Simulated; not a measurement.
**Structures of Y₃Rh: which is lowest?**

Plane-wave DFT with scalar-relativistic PAW potentials, cutoff 420 eV, Γ-centred meshes chosen by cell and gap, Gaussian smearing with energies taken to zero width. Every cell was relaxed (cell and atoms) in a run of its own, within the symmetry of its start. Functional: PBE.

Relaxed structures (starts from databases or built by putting these elements on another compound's sites):
A. Pm-3n, 8 atoms in the computed cell, a = 5.866 Å; sites (symmetry × multiplicity) Y -4m.2 × 6, Rh m-3. × 2; start: built
B. P6_3/mmc, 8 atoms in the computed cell, a = 5.323 Å, c = 8.721 Å; sites (symmetry × multiplicity) Y -6m2 × 2 + 3m. × 4, Rh -6m2 × 2; start: built
C. Fm-3m, 4 atoms in the computed cell, a = 7.351 Å; sites (symmetry × multiplicity) Y -43m × 8 + m-3m × 4, Rh m-3m × 4; start: built
D. P6_3/mmc, 8 atoms in the computed cell, a = 7.069 Å, c = 4.716 Å; sites (symmetry × multiplicity) Y mm2 × 6, Rh -6m2 × 2; start: built
E. Pm-3m, 4 atoms in the computed cell, a = 4.660 Å; sites (symmetry × multiplicity) Y 4/mm.m × 3, Rh m-3m × 1; start: built

Problem. Rank them by energy. Could pressure change the order?

Solution.
| structure | group | E − E(lowest) (meV/atom) | V (Å³/atom) | gap on mesh (eV) |
| --- | --- | --- | --- | --- |
| B | P6_3/mmc | 0.0 | 26.74 | 0.00 |
| D | P6_3/mmc | 108 | 25.51 | 0.00 |
| E | Pm-3m | 192 | 25.30 | 0.00 |
| A | Pm-3n | 253 | 25.23 | 0.00 |
| C | Fm-3m | 254 | 24.82 | 0.00 |

B is lowest, 108 meV/atom under D. D is denser by 1.23 Å³/atom, so pressure favours it: ΔE/ΔV, with ΔE in eV and 1 eV/Å³ = 160.2 GPa, gives about 14 GPa for equal enthalpy if both cells were rigid, a rough figure since the two compress differently. Other structures may lie lower than all of these, and vibrations aren't counted.

Time and hardware: 5 timed runs behind this (PBE cell relaxation; inputs of 4 to 8 atoms) took 12 s to 3.9 min of wall time each (median 46 s), on one thread of Intel Xeon Platinum 8375C (Ice Lake). Launch command: `dft run input.yaml --threads 1 --pin off --max-ram 2560MiB --backend cpu --events-out ev --progress --plain --runs-dir out`. The hosts were shared, and the program was a development build.
